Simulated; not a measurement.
Below is a relaxed structure of Te2Pd3. The cell was found from a structure generator's guess, not taken from experiment.

These are results of DFT PBE, scalar-relativistic, plane waves, PAW, not measurements. Cutoff 420 eV, Γ-centred mesh, Gaussian smearing, no spin polarisation.

```
Te Pd
1.0
    -2.64161    2.64161    4.22978
     2.64161   -2.64161    4.22978
     2.64161    2.64161   -4.22978
Te Pd
2 3
Cartesian
  0.0000 0.0000 6.8359
  0.0000 0.0000 1.6237
  0.0000 2.6416 2.1149
  2.6416 0.0000 2.1149
  0.0000 0.0000 4.2298
```

Energies over the elements count from the elements' standard structures at the same level, with no fitted energy shifts.

(1) Find its symmetry and describe it.

(2) How far does it lie from the elements in energy?

(3) Is it a metal?

Answers

(1) I4/mmm (No. 139). Conventional cell: a = 5.283 Å, c = 8.460 Å. Te is surrounded by 5 Pd at 2.61–2.69 Å; around Pd on a site of symmetry -4m2 lie 4 Te at 2.69 Å; around Pd on a site of symmetry 4/mmm lie 2 Te at 2.61 Å.

(2) +0.02 eV/atom. The formation energy is too near zero to say whether this cell lies below the elements.

(3) Yes, bands cross the Fermi level on the 10×10×10 mesh.

The last run used a 10×10×10 mesh for its 5-atom cell and Gaussian smearing of 0.10 eV. For metals, differences of a few meV/atom aren't resolved. These runs have no spin–orbit coupling, which can matter for Te. The reference form of Te is held partly by dispersion forces, which this level lacks. Symmetry constrained the relaxation, so the result can be a saddle point.

Wall times with 5 atoms in the input, where recorded: PBE single point (2 runs), 4.3 to 32 s each; PBE cell relaxation (3 runs), 44 s to 2.2 min each. They ran on one thread of Intel Xeon at 2.7 GHz. Launch command: `dft run input.yaml --threads 1 --pin off --max-ram 2560MiB --backend cpu --events-out ev --progress --plain --runs-dir out`. The times give a sense of scale, and aren't a controlled comparison. The hosts were shared, so the times are rough. The program was a development build.
